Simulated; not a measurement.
# Quasiparticle gap of Ga3As2P (zincblende [001] superlattice)

Aim: the quasiparticle gap of Ga3As2P (zincblende [001] superlattice), starting from PBEsol.

Calculated with an electronic-structure code; PBEsol, then G0W0 on it, plane waves, PAW.

## Step 1: Starting point

The cell holds 12 atoms: 6 Ga, 4 As and 2 P. Cell: a = 3.953 Å, b = 3.953 Å, c = 16.719 Å, α = 90.0°, β = 90.0°, γ = 90.0°. It derives from GaAs. Regions: GaAs, 8 atoms (4 Ga and 4 As); GaP, 4 atoms (2 Ga and 2 P). The structure's axis is c.

The structure was relaxed with PBEsol. The runs that relaxed it are not among those shown.

The logs state that the PAW files were generated under PBE.

## Step 2: The PBEsol band structure

Levels along a band path and on the mesh show where this functional puts the band edges.

This step: DFT, PBEsol, plane waves, PAW; PAW set soft_1.

input.yaml

```yaml
crystal:
  lattice:
    - [3.9526667531, 0.0, 0.0]
    - [0.0, 3.9526667531, 0.0]
    - [0.0, 0.0, 16.7187632196]
  atoms:
    - { symbol: Ga, position: [0.0, 0.0, 0.0395351084] }
    - { symbol: As, position: [0.5, 0.0, 0.1249220021] }
    - { symbol: Ga, position: [0.5, 0.5, 0.2101910291] }
    - { symbol: As, position: [0.0, 0.5, 0.2956087313] }
    - { symbol: Ga, position: [0.0, 0.0, 0.381024283] }
    - { symbol: As, position: [0.5, 0.0, 0.4664398346] }
    - { symbol: Ga, position: [0.5, 0.5, 0.5518575369] }
    - { symbol: As, position: [0.0, 0.5, 0.6371265638] }
    - { symbol: Ga, position: [0.0, 0.0, 0.7225134575] }
    - { symbol: P, position: [0.5, 0.0, 0.8017342396] }
    - { symbol: Ga, position: [0.5, 0.5, 0.881024283] }
    - { symbol: P, position: [0.0, 0.5, 0.9603143264] }
kpoints:
  mp_grid: { grid: [6, 6, 2] }
  band_path:
    path:
      - [[0.0, 0.0, 0.0], [0.0, 0.5, 0.0], [0.5, 0.5, 0.0], [0.0, 0.0, 0.0], [0.0, 0.0, 0.5], [0.0, 0.5, 0.5], [0.5, 0.5, 0.5], [0.0, 0.0, 0.5]]
      - [[0.0, 0.5, 0.0], [0.0, 0.5, 0.5]]
      - [[0.5, 0.5, 0.0], [0.5, 0.5, 0.5]]
    npoints: 10
hamiltonian:
  xc: pbesol
  pseudopotentials: { kind: paw, paw: { folder: soft_1 }, xc_functional: pbe }
scf:
  occupations: { method: fermi_dirac, width: 0.02 }
  n_extra_bands: 8
output:
  eigenvalues: true
  write_density: true
  write_potential: true
  elf: true
  volumetric_format: npy
```

Command:

```console
$ dft run input.yaml --threads 2 --pin off --max-ram 73728MiB --backend cuda --events-out ev --progress --plain --runs-dir out --devices 1 --max-vram 13GiB
```

Numbers of over 12 decimals in the logs are rounded to 6 here.

The log of the run:

```text
scf.n_extra_bands = 8 over 74 filled bands (N_el = 148.0): the run solves 82 bands
GPUs: using 1 of 1 available (devices: 1).
Engine: dft, x86_64-unknown-linux-gnu
Pseudopotentials: kind: paw
Pseudopotential: Ga, paw, valence charge 13, recommended cutoff 420 eV (normal), soft_1/Ga.paw
Pseudopotential: As, paw, valence charge 15, recommended cutoff 420 eV (normal), soft_1/As.paw
Pseudopotential: P, paw, valence charge 5, recommended cutoff 420 eV (normal), soft_1/P.paw
Functional definition: PBEsol
  exchange = pbesol_x
  correlation = pbesol_c
device memory: the entry about to start is reckoned to put 4.3 GiB on a device that reports 28.4 GiB free (of which the cap on the GPU budget leaves the run 13.0 GiB)
GPU FFT provider: cuFFT
GPU libraries: cuBLAS 13.8.2, cuFFT 12.4.0, cuSOLVER 12.3.4
Crystal: 12 atoms, lattice volume = 261.207 Å³
Basis set: ecut = 420 eV, 5143 PW (Γ)
Bands: 82, of which v1, the nominal top of the filled ones, is band 74 counted from 1 (73 counted from 0)
Symmetry: 8 space group operations
Space group: P-4m2 (ITA 115), of the structure as read, at distance tolerance 6.4e-5 Å
k-points: 20 of 72
Non-local potential: Ga, projectors of the file, l = 0: 2, l = 1: 2, l = 2: 3, l = 3: 1
Non-local potential: As, projectors of the file, l = 0: 2, l = 1: 2, l = 2: 3, l = 3: 1
Non-local potential: P, projectors of the file, l = 0: 2, l = 1: 2, l = 2: 1
PAW form: soft (Blöchl's): semilocal exchange-correlation on the pseudo side does not see the compensation charge
PAW frozen core: Ga, regenerated for the run's functional, and the local potential with it (the file was generated under x = pbe(κ = 0.804, μ = 0.219515), c = pbe(β = 0.066725))
PAW frozen core: As, regenerated for the run's functional, and the local potential with it (the file was generated under x = pbe(κ = 0.804, μ = 0.219515), c = pbe(β = 0.066725))
PAW frozen core: P, regenerated for the run's functional, and the local potential with it (the file was generated under x = pbe(κ = 0.804, μ = 0.219515), c = pbe(β = 0.066725))
PAW one-centre angular grid: Ga, 590 points (default); XC on 64 Gauss nodes
PAW one-centre angular grid: As, 590 points (default); XC on 64 Gauss nodes
PAW one-centre angular grid: P, 110 points (default); XC on 64 Gauss nodes
Initial density: superposition of atomic densities (chi_scale 0.1, normalization cell, long waves kept (reshape's long-wave potential 0.59 eV rms))
Initial wavefunctions: pseudopotential atomic-orbital guess
GPU buffer pool allocated for 87480 grid points (all kernels)
GPU transforms: local potential and band sums: pruned to the plane-wave sphere, on 27×27×120
Functional: x = pbesol(κ = 0.804, μ = 0.123457), c = pbesol(β = 0.046)
SCF iter   1: F=—  HF=-43196.630377 eV  |F-HF|=—  |Δ(HF+E_count)|=         —  Δρ=4.44e-2  dr2=6.23e0  ethr=3.10e-3  ⟨swp⟩=6.8  Hψ=6494  notcnv=0
preconditioner: auto → Resta (q_TF=auto, 2.482 Å⁻¹)  ε∞=4.2  [insulator: Δε(μ)=0.299 eV  Ē_g=13.282 eV  σ=0.020 eV  W_gap=1.00  n_scr=76 (ndim 8)  ℏωp=23.9 eV  f_vac=0.000  D(μ)=0.00/eV (n_scr^D=0)  ε∞_Penn≈4.2]
SCF iter   2: F=—  HF=-43195.740871 eV  |F-HF|=—  |Δ(HF+E_count)|=   8.90e-1  Δρ=2.48e-2  dr2=1.12e0  ethr=3.10e-3  ⟨swp⟩=2.5  Hψ=2123  notcnv=0  defer=48
SCF iter   3: F=—  HF=-43195.524847 eV  |F-HF|=—  |Δ(HF+E_count)|=   2.16e-1  Δρ=9.64e-3  dr2=2.73e-1  ethr=7.54e-4  ⟨swp⟩=2.4  Hψ=2097  notcnv=0  defer=57
SCF iter   4: F=—  HF=-43195.480758 eV  |F-HF|=—  |Δ(HF+E_count)|=   4.41e-2  Δρ=2.14e-3  dr2=1.37e-2  ethr=1.85e-4  ⟨swp⟩=3.1  Hψ=2601  notcnv=0  defer=59
SCF iter   5: F=—  HF=-43195.480608 eV  |F-HF|=—  |Δ(HF+E_count)|=   1.50e-4  Δρ=1.12e-3  dr2=3.28e-3  ethr=9.24e-6  ⟨swp⟩=2.8  Hψ=3111  notcnv=0  defer=59
SCF iter   6: F=—  HF=-43195.480135 eV  |F-HF|=—  |Δ(HF+E_count)|=   4.73e-4  Δρ=4.08e-4  dr2=6.65e-4  ethr=2.22e-6  ⟨swp⟩=2.0  Hψ=2759  notcnv=0  defer=59
SCF iter   7: F=—  HF=-43195.480357 eV  |F-HF|=—  |Δ(HF+E_count)|=   2.23e-4  Δρ=1.13e-4  dr2=5.50e-5  ethr=4.49e-7  ⟨swp⟩=2.0  Hψ=3061  notcnv=0  defer=59
SCF iter   8: F=—  HF=-43195.480863 eV  |F-HF|=—  |Δ(HF+E_count)|=   5.06e-4  Δρ=4.32e-5  dr2=4.23e-6  ethr=3.71e-8  ⟨swp⟩=2.0  Hψ=3102  notcnv=0  defer=59
SCF iter   9: F=—  HF=-43195.480873 eV  |F-HF|=—  |Δ(HF+E_count)|=   9.82e-6  Δρ=1.02e-5  dr2=2.47e-7  ethr=2.86e-9  ⟨swp⟩=2.0  Hψ=3061  notcnv=0  defer=59
SCF iter  10: F=—  HF=-43195.480873 eV  |F-HF|=—  |Δ(HF+E_count)|=   3.75e-7  Δρ=4.84e-6  dr2=5.00e-8  ethr=6.76e-11  ⟨swp⟩=11.3  Hψ=6791  notcnv=0
SCF iter  11: F=-43195.480873 eV  HF=-43195.480873 eV  |F-HF|=4.79e-9  |Δ(HF+E_count)|=   5.46e-8  Δρ=1.72e-6  dr2=6.10e-9  ethr=3.38e-11  ⟨swp⟩=3.6  Hψ=4667  notcnv=0
SCF 1 converged in 11 iterations: F = -43195.480873 eV  dr2 = 6.10e-9
  greatest PAW one-centre occupation: 0.999 electrons in one spin orbital (limit 2), on the As atom at site 3 (counted from 0), in its partial waves of l = 2
device memory: the entry about to start is reckoned to put 3.6 GiB on a device that reports 28.2 GiB free (of which the cap on the GPU budget leaves the run 13.0 GiB)
NSCF: frozen V_eff on 93 k-points
SCF converged after 11 iterations
Free energy (F): -43195.480873 eV
Harris-Foulkes:  -43195.480873 eV  (|F-HF|=4.79e-9)
Internal energy: -43195.480873 eV  (E = F + TS)
E sigma→0 (E₀):  -43195.480873 eV
Fermi energy:    8.018432 eV
--- Per-component energies (eV) ---
  E_band       = -1416.121502
  E_kinetic    = 1200.937412
  E_local      = -20136.686684  (includes V_loc(G=0)·N_el)
  E_nonlocal   = -2054.709169
  E_hartree    = 11620.489955
  E_xc         = -801.859731
  E_vxc        = -754.264521  (∫ρ·V_xc dr)
  E_paw        = -20684.200019  (= ΣΔE_a)
  E_vpaw       = -2912.380584  (= ΣTr[D̂ρ^β])
  E_aug_tail   = -0.001227  (compensation charges beyond the density's cutoff)
  E_ewald      = -12348.587199
  E_core_change = 9.135788  (= ΣΔE_core)
  E_smearing   = -0.000000  (= −TS)
  E_closure    = 0.000000  (closes the sum)
  Σ components = -43195.480873   (vs F -43195.480873, Δ=0.00e0)
--- Band table (eV; the first three rows and the last of 20) ---
  k-point 0: bands = [... 70 lower, 6.6390, 7.5626, 7.5993, 7.5993, 8.4220, 8.8130, 8.8721, 9.1601, ... 4 higher]
  k-point 1: bands = [... 70 lower, 7.1257, 7.1257, 7.3695, 7.3695, 8.7662, 8.8555, 9.3466, 9.4082, ... 4 higher]
  k-point 2: bands = [... 70 lower, 6.6996, 6.7171, 6.8781, 7.4928, 9.1371, 9.5911, 9.7050, 9.7111, ... 4 higher]
  k-point 19: bands = [... 70 lower, 4.6266, 4.6551, 4.7039, 4.7039, 9.4356, 9.4356, 9.5872, 9.5872, ... 4 higher]
```

Elapsed: 11 s, on 1 × NVIDIA H100 80GB HBM3 (shared by 6 runs) with 2 threads of AMD EPYC 7R13 (Zen 3), shared host; peak memory 1.1 GiB.

The column dr2 measures how far the density is from self-consistency, as an energy; F and HF (Harris–Foulkes) agree once it is small.

This step gave:

- filled bands: 74
- gap: 0.8228 eV
- valence top at: Γ
- conduction bottom at: Γ
- least direct gap: 0.8228 eV

Over mesh and path the gap is 0.823 eV, direct, at k = Γ.

The electronic bands at the labelled points (eV, zero at the top of the highest nominally filled band):

```tsv
point	band 71	band 72	band 73	band 74	band 75	band 76	band 77	band 78
Γ	-0.96	-0.04	0.00	0.00	0.82	1.21	1.27	1.56
halfway	-0.87	-0.85	-0.83	-0.26	1.60	1.67	1.83	2.31
X	-1.06	-1.05	-1.02	-1.01	1.66	1.66	1.74	1.74
halfway	-2.03	-2.03	-1.97	-1.97	2.29	2.30	2.48	2.49
M	-2.72	-2.72	-2.72	-2.72	1.37	1.37	1.60	1.60
halfway	-1.74	-1.72	-1.21	-1.18	1.94	2.93	2.98	3.16
Γ	-0.96	-0.04	0.00	0.00	0.82	1.21	1.27	1.56
halfway	-0.70	-0.47	-0.08	-0.08	1.18	1.25	1.27	1.64
Z	-0.47	-0.47	-0.23	-0.23	1.17	1.26	1.75	1.81
halfway	-0.92	-0.89	-0.60	-0.35	1.73	1.83	1.85	2.16
R	-1.06	-1.05	-1.01	-1.01	1.09	1.09	2.40	2.41
halfway	-2.21	-2.19	-1.99	-1.99	2.11	2.12	2.22	2.23
A	-2.97	-2.94	-2.90	-2.90	1.84	1.84	1.99	1.99
halfway	-1.53	-1.52	-1.25	-1.24	2.51	2.52	2.74	2.78
Z	-0.47	-0.47	-0.23	-0.23	1.17	1.26	1.75	1.81
jump to X	-1.06	-1.05	-1.02	-1.01	1.66	1.66	1.74	1.74
halfway	-1.06	-1.05	-1.01	-1.01	1.28	1.28	2.14	2.15
R	-1.06	-1.05	-1.01	-1.01	1.09	1.09	2.40	2.41
jump to M	-2.72	-2.72	-2.72	-2.72	1.37	1.37	1.60	1.60
halfway	-2.80	-2.79	-2.78	-2.78	1.51	1.51	1.75	1.75
A	-2.97	-2.94	-2.90	-2.90	1.84	1.84	1.99	1.99
```

ELF in the ca plane at fractional y = 0.000, with atoms of Ga and As and P within 0.2 Å of it. It is the smooth field of the valence electrons, not physical close to the nuclei.

Ten even steps from '0' (0.01) to '9' (0.89), each cell a mean:
```
10013321000012210013421000012210013320000122
22236754100001222236754100001222236753100012
23478766420000123478766420000123589976410001
14786346641000013686346641000014898457630000
03663015751000003663015751000014782017741000
13674125641000013674125641000014895038741000
23687666530000123687666530000123799877520001
22358765310001222358765310001222358875200012
21124542000012221124542000012221124531000022
10012310000012210012310000012210012210000122
```
Columns run along c (16.7 Å), rows up along a (4.0 Å). Atoms in or near the plane, at fractional coordinates: Ga at (0.04, 0.00), As at (0.12, 0.50), Ga at (0.38, 0.00), As at (0.47, 0.50), Ga at (0.72, 0.00), P at (0.80, 0.50).

Electrostatic potential energy in the ca plane at fractional y = 0.000, with atoms of Ga and As and P within 0.2 Å of it. With pseudopotentials it is smooth inside the atoms' cores, unlike the true potential.

Ten even steps from '0' (-13 eV) to '9' (38 eV), each cell a mean:
```
49942444444444249942444444444249942444444442
23323344444444323323344444444323323344444443
33332113444444433332113444444433332123444444
44311320344444444321320344444444310001344444
44314971244444444313981244444444300000344444
44312751244444444312751244444444310000344444
44320101344444444320101344444444320002444444
22223233444444422223233444444422223334444444
26622444444444326632444444444326622444444442
59952444444444259962444444444259952444444442
```
Columns run along c (16.7 Å; values clipped at the 3rd and 97th percentile), rows up along a (4.0 Å). Atoms in or near the plane, at fractional coordinates: Ga at (0.04, 0.00), As at (0.12, 0.50), Ga at (0.38, 0.00), As at (0.47, 0.50), Ga at (0.72, 0.00), P at (0.80, 0.50).

[end of part 1 of 2]

[Paths, hosts, dates, memory and timing lines, banners, echoed tables and standing remarks are left out of the program output.]

[Logs are printed without paths, hosts, clocks, repeated set-up lines and the standing remarks that a program may print on its own settings, such as how far it seeks lower states.]

[Runs of the session that timed out or met a known fault of the program may be left out.]

[Cells called generated may have been cut or substituted from an entry of the Crystallography Open Database or the Materials Project.]

[Hosts, paths, dates, database ids (printed as entryN), source tags and the programs' standing remarks are cut or masked in the printed files.]

[Where an RPA ε∞ is given, it is that of the G0W0 mesh and is not shown converged in it. Names of k-points follow the symmetry that the program found, which can be lower than the space group named. Band edges on a path are those of the sampled points; other points can move an edge, and change direct to indirect where valleys lie close.]

[Hybrid gaps are those of their k-mesh and are not shown converged in it.]
